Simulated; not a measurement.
# SrBRh (P1): convergence with k mesh

Aim: find how far k mesh must go before the results for SrBRh settle, at r2SCAN. This setting moves, with any that are tied to it; all else stays.

Program: an electronic-structure code. These are calculated values, not measurements. Logs are shortened: lines on timing, memory, paths and dates and some standing lists are left out, and cuts for length are marked.

### 1 The cell of the first run

The typed cell holds 3 atoms: a = 3.068 Å, b = 3.068 Å, c = 6.608 Å, α = 90.00°, β = 90.00°, γ = 120.00°.

The cell was built by a generator and needn't be a form met in nature.

The cell isn't the ideal one: atoms moved at random, drawn with an rms of 0.05 Å.

### 2 With k mesh 3 × 3 × 2

input.yaml

```yaml
crystal:
  lattice:
    - [3.06794337, 0.0, 0.0]
    - [-1.53397169, 2.6569169, 0.0]
    - [0.0, 0.0, 6.6079268]
  atoms:
    - { symbol: Sr, position: [0.009345, 0.018285, 0.499549] }
    - { symbol: B, position: [-0.027157, -0.025214, -0.008093] }
    - { symbol: Rh, position: [0.687714, 0.35506, 0.005296] }
hamiltonian:
  xc: r2scan
  pseudopotentials: { kind: paw }
kpoints:
  mp_grid: { grid: [3, 3, 2] }
scf:
  occupations: { method: methfessel_paxton, width: 0.1 }
output:
  forces: true
  stress: true
  eigenvalues: true
```

Potentials or basis: built-in PAW.

The run is started by

```console
$ dft run input.yaml --threads 2 --pin off --max-ram 5632MiB --backend cpu --events-out ev --progress --plain --runs-dir out
```

Log:

```text
Warning: RAYON_NUM_THREADS=2 ignored (pool sized by the plan → 2); use --threads N
Engine: dft, aarch64-unknown-linux-gnu
Pseudopotentials: kind: paw
Pseudopotential: Sr, paw, valence charge 10, recommended cutoff 500 eV (meta_gga), Sr.paw
Pseudopotential: B, paw, valence charge 3, recommended cutoff 500 eV (meta_gga), B.paw
Pseudopotential: Rh, paw, valence charge 17, recommended cutoff 500 eV (meta_gga), Rh.paw
Functional definition: r2SCAN
  parameter k0 = 0.174
  parameter k1 = 0.065
  parameter a1 = 4.9479
  exchange = r2scan_x(k0 = k0, k1 = k1, a1 = a1)
  correlation = r2scan_c
Crystal: 3 atoms, lattice volume = 53.863 Å³
Basis set: ecut = 500 eV, 1393 PW (Γ), exchange–correlation on 96×96×200 points (64 copies of the dense FFT grid, shifted against one another)
Bands: 19, of which v1, the nominal top of the filled ones, is band 15 counted from 1 (14 counted from 0)
Symmetry: 1 space group operations
Space group: P1 (ITA 1), of the structure as read, at distance tolerance 3.8e-5 Å
k-points: 10 of 18 (time reversal used)
Non-local potential: Sr, projectors of the file, l = 0: 3, l = 1: 2, l = 2: 2
Non-local potential: B, projectors of the file, l = 0: 2, l = 1: 2, l = 2: 1
Non-local potential: Rh, projectors of the file, l = 0: 3, l = 1: 2, l = 2: 2, l = 3: 1
PAW form: soft (Blöchl's): semilocal exchange-correlation on the pseudo side does not see the compensation charge
PAW frozen core: Sr, regenerated for the run's functional (the file was generated under x = pbe(κ = 0.804, μ = 0.2195149727645171), c = pbe(β = 0.06672455060314922))
PAW frozen core: B, regenerated for the run's functional (the file was generated under x = pbe(κ = 0.804, μ = 0.2195149727645171), c = pbe(β = 0.06672455060314922))
[... 51 lines left out ...]
SCF iter  44: F=-10123.854752 eV  HF=-10123.854752 eV  |F-HF|=3.89e-8  |Δ(HF+E_count)|=   8.86e-8  S|Δr|=    0.00e0  Δρ=6.03e-6  dr2=5.80e-8  dr2_τ=5.69e-10  ethr=3.33e-10  ⟨swp⟩=5.6  Hψ=1059  notcnv=0
SCF 1 converged in 44 iterations: F = -10123.854752 eV  dr2 = 5.80e-8
SCF converged after 44 iterations
Stability not checked: this state was not tested for a lower state beside it, because cold or Methfessel-Paxton smearing, or corrected tetrahedra, fill the levels in a way that the test cannot read (fill_not_monotonic; see scf.lower_state_search)
Free energy (F): -10123.854752 eV
Harris-Foulkes:  -10123.854752 eV  (|F-HF|=3.89e-8)
Internal energy: -10123.850503 eV  (E = F + TS)
E sigma→0 (E₀):  -10123.853690 eV
Entropy (-TS):   -0.004249 eV (-1.416 meV/atom)
Fermi energy:    12.536249 eV
Step filling:    the computed levels leave a gap of 0.0190 eV = 0.2 smearing widths at the electron count; against every level under it full and every level over it empty, smearing changes F+E_penalty+E_count by -3.553 meV and its σ→0 estimate by -2.491 meV
--- Per-component energies (eV) ---
  E_band       = -325.959780
  E_kinetic    = 883.086706
  E_local      = -3629.203950  (includes V_loc(G=0)·N_el)
  E_nonlocal   = 573.128332
  E_hartree    = 1337.436694
  E_xc         = -415.148570
  E_vxc        = -539.191737  (∫ρ·V_xc dr)
  E_paw        = -6402.390746  (= ΣΔE_a)
  E_vpaw       = -322.295834  (= ΣTr[D̂ρ^β])
  E_aug_tail   = 0.000631  (compensation charges beyond the density's cutoff)
  E_vtau       = 33.648888  (kinetic-family band-sum trace: ∫τ·v_τ [+ j·A + Jᵃ·Aᵃ] dr)
  E_ewald      = -2470.225163
  E_core_change = -0.534438  (= ΣΔE_core)
  E_smearing   = -0.004249  (= −TS)
  E_closure    = -0.000000  (closes the sum)
  Σ components = -10123.854752   (vs F -10123.854752, Δ=0.00e0)
--- Forces (eV/Å), atoms counted from 1 ---
  atom   1  Sr     0.05059273     0.03262440    -0.02961351
  atom   2  B      2.86832248     6.48708515    -0.59245110
  atom   3  Rh    -2.91888088    -6.51968545     0.62212951
  max |Σ_I F_I| component: 6.49e-5 eV/Å
--- Stress (GPa, compression-positive) ---
       45.195504      -6.344012      -0.851927
       -6.344014      68.522793      -1.990778
       -0.851925      -1.990777     -12.350944
  P = ⅓ Tr σ = 33.7891 GPa (337.891 kbar)
--- Band table (eV; the first three rows and the last of 10) ---
  k-point 0: bands = ["-68.9919", "-36.7188", "-36.1736", "-35.6248", "-24.7598", "-6.1823", "-4.8447", "-4.7058", "2.0748", "5.3204", "5.5980", "8.4094", "9.5264", "10.1918", "10.6197", "11.6936", "16.5849", "16.6823", "16.9964"]
  k-point 1: bands = ["-68.9919", "-36.7188", "-36.1736", "-35.6248", "-24.7597", "-6.1917", "-4.8447", "-4.7057", "2.1622", "5.3235", "5.6027", "8.4086", "9.2505", "10.0961", "10.5791", "11.7302", "16.5994", "16.6984", "17.9173"]
  k-point 2: bands = ["-68.9806", "-36.8428", "-36.2283", "-35.6049", "-24.3880", "-6.8779", "-5.8049", "-5.2073", "4.0527", "6.1652", "6.9397", "7.8882", "9.5282", "10.1880", "12.5134", "12.7540", "15.1305", "16.4547", "17.2184"]
  k-point 9: bands = ["-68.9804", "-36.8028", "-36.2667", "-35.6056", "-24.3886", "-6.8886", "-5.8069", "-5.1883", "3.7401", "6.1144", "7.0291", "7.8319", "9.6247", "10.0298", "12.2104", "13.5300", "14.4398", "16.4733", "17.0560"]
```

Wall time 12 s (2 threads of Arm Neoverse V1, shared host); peak memory 0.41 GiB.

Results:

```
Free energy            : -10123.8548 eV
Pressure               : 33.8 GPa
Largest force          : 7.170 eV/Å
Band gap on the k mesh : none (metal or under the smearing width)
```

### 3 With k mesh 4 × 4 × 2

Edit input.yaml of step 2 so:

```diff
@@ -13,3 +13,3 @@
 kpoints:
-  mp_grid: { grid: [3, 3, 2] }
+  mp_grid: { grid: [4, 4, 2] }
 scf:
```

Potentials or basis: built-in PAW.

The run is started by

```console
$ dft run input.yaml --threads 2 --pin off --max-ram 5632MiB --backend cpu --events-out ev --progress --plain --runs-dir out
```

Wall time 5.3 s (2 threads of Arm Neoverse V1, shared host); peak memory 0.43 GiB.

Results:

```yaml
Free_energy: -10123.6659 eV
Pressure: 33.3 GPa
Largest_force: 5.159 eV/Å
Band_gap_on_the_k_mesh: none (metal or under the smearing width)
```

### 4 With k mesh 5 × 5 × 2

Edit input.yaml of step 3 so:

```diff
@@ -13,3 +13,3 @@
 kpoints:
-  mp_grid: { grid: [4, 4, 2] }
+  mp_grid: { grid: [5, 5, 2] }
 scf:
```

The run is started by

```console
$ dft run input.yaml --threads 2 --pin off --max-ram 5632MiB --backend cpu --events-out ev --progress --plain --runs-dir out
```

Wall time 5.5 s (2 threads of Arm Neoverse V1, shared host); peak memory 0.44 GiB.

Results:

| Property | Result |
| --- | --- |
| Free energy | -10123.6831 eV |
| Pressure | 33.5 GPa |
| Largest force | 6.634 eV/Å |
| Band gap on the k mesh | none (metal or under the smearing width) |

### 5 With k mesh 6 × 6 × 3

Edit input.yaml of step 4 so:

```diff
@@ -13,3 +13,3 @@
 kpoints:
-  mp_grid: { grid: [5, 5, 2] }
+  mp_grid: { grid: [6, 6, 3] }
 scf:
```

The run is started by

```console
$ dft run input.yaml --threads 2 --pin off --max-ram 5632MiB --backend cpu --events-out ev --progress --plain --runs-dir out
```

It took 10 s on 2 threads of Arm Neoverse V1, shared host; peak memory 0.48 GiB.

Results:

| Property | Result |
| --- | --- |
| Free energy | -10123.4987 eV |
| Pressure | 34.9 GPa |
| Largest force | 5.664 eV/Å |
| Band gap on the k mesh | none (metal or under the smearing width) |

### 6 With k mesh 7 × 7 × 3

Edit input.yaml of step 5 so:

```diff
@@ -13,3 +13,3 @@
 kpoints:
-  mp_grid: { grid: [6, 6, 3] }
+  mp_grid: { grid: [7, 7, 3] }
 scf:
```

Potentials or basis: built-in PAW.

The run is started by

```console
$ dft run input.yaml --threads 2 --pin off --max-ram 5632MiB --backend cpu --events-out ev --progress --plain --runs-dir out
```

Run time: 10 s. Hardware: 2 threads of Arm Neoverse V1, shared host; peak memory 0.5 GiB.

The run converged. Its results:

```yaml
Free_energy: -10123.5388 eV
Pressure: 35.1 GPa
Largest_force: 6.107 eV/Å
Band_gap_on_the_k_mesh: none (metal or under the smearing width)
```

### 7 With k mesh 9 × 9 × 4

Edit input.yaml of step 6 so:

```diff
@@ -13,3 +13,3 @@
 kpoints:
-  mp_grid: { grid: [7, 7, 3] }
+  mp_grid: { grid: [9, 9, 4] }
 scf:
```

The run is started by

```console
$ dft run input.yaml --threads 2 --pin off --max-ram 5632MiB --backend cpu --events-out ev --progress --plain --runs-dir out
```

Run time: 19 s. Hardware: 2 threads of Arm Neoverse V1, shared host; peak memory 0.58 GiB.

The run converged. Its results:

- Free energy: -10123.5917 eV
- Pressure: 34.5 GPa
- Largest force: 5.980 eV/Å
- Band gap on the k mesh: none (metal or under the smearing width)

### 8 With k mesh 11 × 11 × 5

Edit input.yaml of step 7 so:

```diff
@@ -13,3 +13,3 @@
 kpoints:
-  mp_grid: { grid: [9, 9, 4] }
+  mp_grid: { grid: [11, 11, 5] }
 scf:
```

The run is started by

```console
$ dft run input.yaml --threads 2 --pin off --max-ram 5632MiB --backend cpu --events-out ev --progress --plain --runs-dir out
```

Run time: 33 s. Hardware: 2 threads of Arm Neoverse V1, shared host; peak memory 0.72 GiB.

Results (log left out):

```yaml
Free_energy: -10123.5999 eV
Pressure: 34.0 GPa
Largest_force: 6.038 eV/Å
Band_gap_on_the_k_mesh: none (metal or under the smearing width)
```

### 9 With k mesh 14 × 14 × 6

Edit input.yaml of step 8 so:

```diff
@@ -13,3 +13,3 @@
 kpoints:
-  mp_grid: { grid: [11, 11, 5] }
+  mp_grid: { grid: [14, 14, 6] }
 scf:
```

Potentials or basis: built-in PAW.

The run is started by

```console
$ dft run input.yaml --threads 2 --pin off --max-ram 5632MiB --backend cpu --events-out ev --progress --plain --runs-dir out
```

Run time: 63 s. Hardware: 2 threads of Arm Neoverse V1, shared host; peak memory 1 GiB.

The run converged. Its results:

```
Free energy            : -10123.5902 eV
Pressure               : 34.3 GPa
Largest force          : 6.064 eV/Å
Band gap on the k mesh : none (metal or under the smearing width)
```

### 10 With k mesh 16 × 16 × 7

Edit input.yaml of step 9 so:

```diff
@@ -13,3 +13,3 @@
 kpoints:
-  mp_grid: { grid: [14, 14, 6] }
+  mp_grid: { grid: [16, 16, 7] }
 scf:
```

The run is started by

```console
$ dft run input.yaml --threads 2 --pin off --max-ram 5632MiB --backend cpu --events-out ev --progress --plain --runs-dir out
```

Wall time 95 s (2 threads of Arm Neoverse V1, shared host); peak memory 1.4 GiB.

Results (log left out):

| Quantity | Value |
| --- | --- |
| Free energy | -10123.5928 eV |
| Pressure | 34.1 GPa |
| Largest force | 6.047 eV/Å |
| Band gap on the k mesh | none (metal or under the smearing width) |

### 11 Summary

| k mesh | energy less the tightest run, at zero smearing (meV/atom) | pressure (GPa) | largest force (eV/Å) | SCF cycles | CPU time (s) | peak memory (GiB) |
| --- | --- | --- | --- | --- | --- | --- |
| 3 × 3 × 2 | -87.01 | 33.79 | 7.170 | 44 | 23 | 0.41 |
| 4 × 4 × 2 | -24.26 | 33.25 | 5.159 | 13 | 10 | 0.43 |
| 5 × 5 × 2 | -29.93 | 33.48 | 6.634 | 10 | 11 | 0.44 |
| 6 × 6 × 3 | 30.81 | 34.92 | 5.664 | 12 | 20 | 0.48 |
| 7 × 7 × 3 | 17.80 | 35.10 | 6.107 | 9 | 20 | 0.5 |
| 9 × 9 × 4 | 0.32 | 34.47 | 5.980 | 8 | 38 | 0.58 |
| 11 × 11 × 5 | -2.43 | 33.99 | 6.038 | 8 | 66 | 0.72 |
| 14 × 14 × 6 | 0.72 | 34.26 | 6.064 | 8 | 120 | 1 |
| 16 × 16 × 7 | 0.00 | 34.15 | 6.047 | 8 | 190 | 1.4 |

Against the tightest run, the energy stays within 1 meV/atom from 14 × 14 × 6 on. Not settled before the last step: the pressure (to 0.1 GPa), the largest force (to 0.005 eV/Å). Meshes of other sizes hit other points, so gaps and Fermi surfaces needn't settle smoothly. The tightest run that finished is the yardstick and may itself not be fully converged.

Caveats: the PAW data sets come from PBE, with cores solved anew for the run's functional, which leaves a small shift of forces and pressure.
